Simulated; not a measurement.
Write the native input for the program that does the following.

| Item | Value |
| --- | --- |
| Task | single point |
| Functional | LDA |
| Potentials or basis | built-in PAW |
| Cutoff | 420 eV (not typed: the program's choice for these potentials) |
| k mesh | 6 × 6 × 5 |
| Occupations | gaussian, width 0.05 eV |
| Spin | collinear spin, random start |
| Starting moments | [-0.1, 0.0] μB |
| Hubbard terms | Ti d U = 5 eV |
| Hubbard projectors | ortho-atomic (the default) |
| Double counting | fll (the default) |

TiS:

```
CELL_PARAMETERS angstrom
3.60866 0.00000 0.00000
-1.80433 3.12519 0.00000
0.00000 0.00000 3.52187
ATOMIC_POSITIONS crystal
Ti 0.00000 0.00000 0.00000
S 0.66667 0.33333 0.50000
```

The cell comes from a database or a generator and needn't be the stable form of this composition.

The input as run:

input.yaml

```yaml
crystal:
  lattice:
    - [3.60865777, 0.0, 0.0]
    - [-1.80432888, 3.1251893, 0.0]
    - [0.0, 0.0, 3.52187119]
  atoms:
    - { symbol: Ti, position: [0.0, 0.0, 0.0], spin: -0.1 }
    - { symbol: S, position: [0.6666666667, 0.3333333333, 0.5] }
hamiltonian:
  xc: lda
  pseudopotentials: { kind: paw }
  hubbard: { sites: [{ species: Ti, l: d, u_eff: 5.0 }] }
magnetization:
  spin_polarized: true
kpoints:
  mp_grid: { grid: [6, 6, 5] }
scf:
  occupations: { method: gaussian, width: 0.05 }
output:
  forces: true
  stress: true
  eigenvalues: true
```

Potentials or basis: built-in PAW.

Launch:

```console
$ dft run input.yaml --threads 2 --pin off --max-ram 5632MiB --backend cpu --events-out ev --progress --plain --runs-dir out
```

It gave:

| Quantity | Value |
| --- | --- |
| Pressure | -4.8 GPa |
| Largest force | 0.208 eV/Å |
| Band gap on the k mesh | 0.55 eV, indirect (least direct gap 0.87 eV) |
| Net moment | -2.00 μB per cell |
| Absolute moment | 2.06 μB per cell |
| Site moments | Ti -1.63; S +0.02 μB |

Caveat: the magnetic or orbital state may not be the lowest; odd divisions of the mesh miss points on the zone boundary, where band edges often lie, so the gap on the mesh can be too wide; the PAW data sets come from PBE, with cores solved anew for the run's functional, which leaves a small shift of forces and pressure.

It took 2.1 min on 2 threads of Intel(R) Xeon(R) Processor @ 2.50GHz (Skylake/Cascade Lake), with other jobs on the host, peak memory 0.5 GiB.
